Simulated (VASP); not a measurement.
## BP in VASP 6.6.1, single-point calculation

INCAR

```
LREAL = .FALSE.
NELM = 120
LWAVE = .FALSE.
ISMEAR = -1
PREC = Accurate
LASPH = .TRUE.
EDIFF = 1E-7
LCHARG = .FALSE.
IBRION = -1
NSW = 0
ENCUT = 520
SIGMA = 0.02
NELMIN = 8
ISIF = 2
GGA = CA
NBANDS = 44
```

KPOINTS

```
KPOINTS created by Atomic Simulation Environment
0
Gamma
10 10 10
0 0 0
```

POSCAR

```
B  P
 1.0000000000000000
     0.0029000000000000    2.1509000000000000    2.0935999999999999
     2.1457000000000002   -0.0181000000000000    2.1145999999999998
     2.1829999999999998    2.2092000000000001   -0.0555000000000000
 B   P
   1   1
Cartesian
  4.2859779100000006  2.1808525500000000  2.0351050499999999
  2.1597343200000001  2.0897630000000005  2.0394520999999997
```

The recommended LDA PAW datasets give the neutral cell 8 valence electrons.

Command

```
mpirun -np 1 vasp_std
```

OSZICAR

```
N       E                     dE             d eps       ncg     rms          rms(c)
DAV:   1     0.239594777774E+02    0.23959E+02   -0.30416E+03 44428   0.165E+02
DAV:   2    -0.117755356752E+02   -0.35735E+02   -0.33164E+02 54212   0.543E+01
DAV:   3    -0.125912217284E+02   -0.81569E+00   -0.80806E+00 52948   0.730E+00
DAV:   4    -0.125918285013E+02   -0.60677E-03   -0.60671E-03 51560   0.185E-01
DAV:   5    -0.125918287318E+02   -0.23045E-06   -0.23098E-06 51680   0.426E-03    0.638E+00
DAV:   6    -0.123540059594E+02    0.23782E+00   -0.66315E-01 51172   0.880E-01    0.317E+00
DAV:   7    -0.123413305534E+02    0.12675E-01   -0.23765E-02 53012   0.202E-01    0.142E+00
DAV:   8    -0.123393726086E+02    0.19579E-02   -0.15239E-03 50800   0.876E-02    0.505E-02
DAV:   9    -0.123393501482E+02    0.22460E-04   -0.78279E-05 49640   0.163E-02    0.192E-02
DAV:  10    -0.123393506287E+02   -0.48057E-06   -0.40548E-06 52708   0.341E-03    0.114E-02
DAV:  11    -0.123393506947E+02   -0.65954E-07   -0.29648E-07 50680   0.107E-03
   1 F= -.12339351E+02 E0= -.12338796E+02  d E =-.110921E-02
```

From OUTCAR

```
k-points           NKPTS =    504   k-points in BZ     NKDIM =    504   number of bands    NBANDS=     44

   NELECT =       8.0000    total number of electrons

   dimension x,y,z NGX =    24 NGY =   24 NGZ =   24
   dimension x,y,z NGXF=    48 NGYF=   48 NGZF=   48

  energy-cutoff  :      520.00
  volume of cell :       20.18
      direct lattice vectors                 reciprocal lattice vectors
     0.002900000  2.150900000  2.093600000    -0.231462728  0.234668536  0.236875568
     2.145700000 -0.018100000  2.114600000     0.235129319 -0.226502992  0.232376485
     2.183000000  2.209200000 -0.055500000     0.227280926  0.222321086 -0.228720643

 k-points in reciprocal lattice and weights: KPOINTS created by Atomic Simulation Env
   0.00000000  0.00000000  0.00000000       0.001
   0.10000000 -0.00000000  0.00000000       0.002
   0.20000000 -0.00000000  0.00000000       0.002
   0.30000000 -0.00000000  0.00000000       0.002
   0.40000000  0.00000000  0.00000000       0.002
   0.50000000  0.00000000  0.00000000       0.001
  -0.00000000  0.10000000 -0.00000000       0.002
   0.10000000  0.10000000 -0.00000000       0.002
   ...

 E-fermi :   9.6759

 k-point     1 :       0.0000    0.0000    0.0000
  band No.  band energies     occupation
      1      -7.1210      2.00000
      2       9.0858      2.00000
      3       9.7920      0.00600
      4      10.1768      0.00000
      5      15.8250      0.00000
      6      17.0202      0.00000
      7      17.4664      0.00000
      8      17.7411      0.00000
      9      17.9209      0.00000
     10      18.6970      0.00000
     11      19.2156      0.00000
     12      21.4924      0.00000
     13      21.9801      0.00000
     14      23.8289      0.00000
     15      31.0630      0.00000
     16      46.4867      0.00000
     17      46.8510      0.00000
     18      47.3204      0.00000
     19      47.9993      0.00000
     20      48.8622      0.00000
     21      49.5127      0.00000
     22      54.0420      0.00000
     23      54.4652      0.00000
     24      55.1777      0.00000
     25      55.8125      0.00000
     26      57.3225      0.00000
     27      62.9121      0.00000
     28      64.1489      0.00000
     29      64.8372      0.00000
     30      65.5224      0.00000
     31      66.8991      0.00000
     32      69.6728      0.00000
     33      71.8118      0.00000
     34      72.7137      0.00000
     35      73.2692      0.00000
     36      76.0625      0.00000
     37      76.3805      0.00000
     38      77.6228      0.00000
     39      78.9941      0.00000
     40      79.3704      0.00000
     41      80.1307      0.00000
     42      80.5914      0.00000
     43      80.9585      0.00000
     44      81.8309      0.00000

 ...

  Total       -0.8931774     -1.0241688     -0.5098664     -0.0627690      0.2907801      0.1277645
  in kB      -70.9184949    -81.3192454    -40.4835129     -4.9838743     23.0880097     10.1445319
  external PRESSURE =     -64.2404178 kB  Pullay stress =       0.0000000 kB

 POSITION                                       TOTAL-FORCE (eV/Angst)
 -----------------------------------------------------------------------------------
      4.28598      2.18085      2.03511        -0.034206      0.117102     -0.004049
      2.15973      2.08976      2.03945         0.034206     -0.117102      0.004049
 -----------------------------------------------------------------------------------
    total drift:                               -0.000036      0.000036      0.000014

  FREE ENERGIE OF THE ION-ELECTRON SYSTEM (eV)
  ---------------------------------------------------
  free  energy   TOTEN  =       -12.3393506947 eV

  energy  without entropy=      -12.3382414828  energy(sigma->0) =      -12.33879609
```

It converged. Results: gap between bands v and c on the k mesh -4.36 eV (bands overlap: a metal); least direct gap on the k mesh 0.21 eV; pressure -6.4 GPa; largest force 0.12 eV/Å. Band v is the last that the valence electrons fill when counted band by band, and c is the next.

On sound settings LDA gives a gap of -4.43 eV on its mesh and a pressure of -6.5 GPa for the intended cell.

The run took about 3.2 min on one core of a shared host (Intel Xeon Platinum 8488C) and held 0.35 GiB at most.
